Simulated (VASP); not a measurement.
The system is CuPb.

```
CELL_PARAMETERS angstrom
3.51469 0.00000 0.00000
-1.75734 3.04381 0.00000
0.00000 0.00000 3.42910
ATOMIC_POSITIONS crystal
Cu 0.33333 0.66667 0.00000
Pb 0.66667 0.33333 0.50000
```

The cell was built by a generator and needn't be a form met in nature.

| Property | Result |
| --- | --- |
| Program | VASP 6.6.1 |
| Task | relaxation of cell and atoms |
| Functional | r2SCAN |
| Potentials or basis | VASP PAW PBE potentials, release 64 (Cu, Pb_d) |
| Cutoff | 600 eV |
| k mesh | 9 × 9 × 8 |
| Occupations | methfessel-paxton, width 0.2 eV |
| Spin | no spin polarisation |

At the start: pressure 16.7 GPa; volume 18.34 Å³/atom.

Q: Where does the relaxation end?

A: Over 12 steps the energy falls by 162.4 meV/atom and the volume is 21.59 Å³/atom (+17.7 %); space group P-6m2 (No. 187, to 0.05 Å).

Step by step:
```tsv
step	energy change (eV)	largest force (eV/Å)	pressure (GPa)	volume (Å³)
1	0.0000	0.0000	16.68	36.68
2	-0.2455	0.0000	-4.51	47.79
3	-0.3072	0.0000	0.06	43.62
4	-0.3072	0.0000	-0.14	43.77
5	-0.3110	0.0000	-0.17	43.75
6	-0.3210	0.0000	-0.40	43.69
7	-0.3210	0.0000	-0.92	43.47
8	-0.3234	0.0000	-0.68	43.57
9	-0.3238	0.0000	-0.56	43.64
10	-0.3240	0.0000	-0.61	43.62
11	-0.3233	0.0000	0.83	42.59
12	-0.3249	0.0000	-0.02	43.18
```

Final structure:
```cif
data_structure
_symmetry_space_group_name_H-M 'P 1'
_symmetry_Int_Tables_number 1
_cell_length_a 3.6072
_cell_length_b 3.6072
_cell_length_c 3.8318
_cell_angle_alpha 90.000
_cell_angle_beta 90.000
_cell_angle_gamma 120.000
_cell_volume 43.18
loop_
_atom_site_label
_atom_site_type_symbol
_atom_site_fract_x
_atom_site_fract_y
_atom_site_fract_z
_atom_site_occupancy
Cu1 Cu 0.33333 0.66667 0.00000 1
Pb1 Pb 0.66667 0.33333 0.50000 1
```

Caveat: the volume moved by over 15 % at a fixed basis, so the end points are rough; the PAW data sets were made with another functional, which shifts forces and pressure a little.

Cost: the r2SCAN cell relaxation behind this (2 atoms in its input) took 14 min of wall time on one MPI rank of Intel Xeon 6975P-C (Granite Rapids). Launch command: `mpirun -np 1 vasp_std > vasp.out`. The host was shared, so the time is rough.
